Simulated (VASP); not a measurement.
# Si: band gap with a hybrid functional, by functional and valence electrons counted for the screening

Si, Fd-3m (no. 227), 2 atoms in the cell.

| Functional | Valence electrons counted for the screening | Gap, path and mesh (eV) | Direct gap, path and mesh (eV) | Gap on the mesh (eV) | Direct gap at Γ (eV) | Time (s) |
|---|---|---|---|---|---|---|
| dielectric-dependent range-separated hybrid (a quarter at short range) | 8 | 0.97 | 3.03 | 1.11 | 3.03 | 279 |
| revTPSSh | – | 1.05 | 3.23 | 1.18 | 3.23 | 191 |
| B3PW91 (libxc) | – | 1.63 | 3.74 | 1.77 | 3.74 | 153 |
| B1WC (libxc) | – | 1.27 | 3.43 | 1.40 | 3.43 | 146 |

## Input of the first row

INCAR.step1:
```
SYSTEM = Si
PREC     = Accurate       ! precision mode
ENCUT    = 450            ! plane-wave cutoff, eV
EDIFF    = 1E-8           ! SCF threshold, eV
ISMEAR   = 0              ! smearing method
SIGMA    = 0.02           ! smearing width, eV
LREAL    = .FALSE.        ! projectors in reciprocal space
LASPH    = .TRUE.         ! aspherical terms in the spheres
GGA_COMPAT= .FALSE.      
ALGO     = Normal         ! electronic algorithm
NELM     = 150            ! most SCF steps
ISIF     = 2              ! what is computed and relaxed
LWAVE    = .FALSE.        ! write WAVECAR
LCHARG   = .FALSE.        ! write CHGCAR
GGA      = PE             ! functional
LEPSILON = .TRUE.         ! dielectric tensor by DFPT
KPAR     = 4             
```

INCAR.step2, as INCAR.step1 but for:
```
- EDIFF = 1E-8
- LWAVE = .FALSE.
- LEPSILON = .TRUE.
+ EDIFF = 1E-5
+ LWAVE = .TRUE.
+ NBANDS = 11
```

INCAR.step3, as INCAR.step2 but for:
```
- EDIFF = 1E-5
- LWAVE = .TRUE.
+ EDIFF = 1E-6
+ LWAVE = .FALSE.
+ ISTART = 1
+ LHFCALC = .TRUE.
+ LMODELHF = .TRUE.
+ AEXX = 0.0711
+ BEXX = 0.25
+ HFSCREEN = 1.042
+ PRECFOCK = Fast
+ HFRCUT = -1
```

KPOINTS.step1:
```
k-points
0
Gamma
  8 8 8
```

KPOINTS.step2:
```
k-points
0
Gamma
  6 6 6
```

KPOINTS_OPT:
```
path GXWKGLUWLK,UX
6
line-mode
reciprocal
 0.0000000000  0.0000000000  0.0000000000  G
 0.5000000000  0.0000000000  0.5000000000  X

 0.5000000000  0.0000000000  0.5000000000  X
 0.5000000000  0.2500000000  0.7500000000  W

 0.5000000000  0.2500000000  0.7500000000  W
 0.3750000000  0.3750000000  0.7500000000  K

 0.3750000000  0.3750000000  0.7500000000  K
 0.0000000000  0.0000000000  0.0000000000  G

 0.0000000000  0.0000000000  0.0000000000  G
 0.5000000000  0.5000000000  0.5000000000  L

 0.5000000000  0.5000000000  0.5000000000  L
 0.6250000000  0.2500000000  0.6250000000  U

 0.6250000000  0.2500000000  0.6250000000  U
 0.5000000000  0.2500000000  0.7500000000  W

 0.5000000000  0.2500000000  0.7500000000  W
 0.5000000000  0.5000000000  0.5000000000  L

 0.5000000000  0.5000000000  0.5000000000  L
 0.3750000000  0.3750000000  0.7500000000  K

 0.6250000000  0.2500000000  0.6250000000  U
 0.5000000000  0.0000000000  0.5000000000  X
```

POSCAR:
```
Si
1.0
    0.0000000000      2.7218511865      2.7218511865
    2.7218511865      0.0000000000      2.7218511865
    2.7218511865      2.7218511865      0.0000000000
Si
2
Direct
    0.5000000000      0.5000000000      0.5000000000
    0.7500000000      0.7500000000      0.7500000000
```

Commands (each step's output is kept before the next begins):
```
cat potpaw_PBE.64/Si/POTCAR > POTCAR
cp INCAR.step1 INCAR
cp KPOINTS.step1 KPOINTS
mpirun -np 4 vasp_std > vasp.out
rm WAVECAR CHG
cp INCAR.step2 INCAR
cp KPOINTS.step2 KPOINTS
mpirun -np 4 vasp_std > vasp.out
cp INCAR.step3 INCAR
mpirun -np 4 vasp_std > vasp.out
```

VASP 6.6.1 took 279 s on 4 cores (Intel Xeon Platinum 8559C (Emerald Rapids)), a shared host.
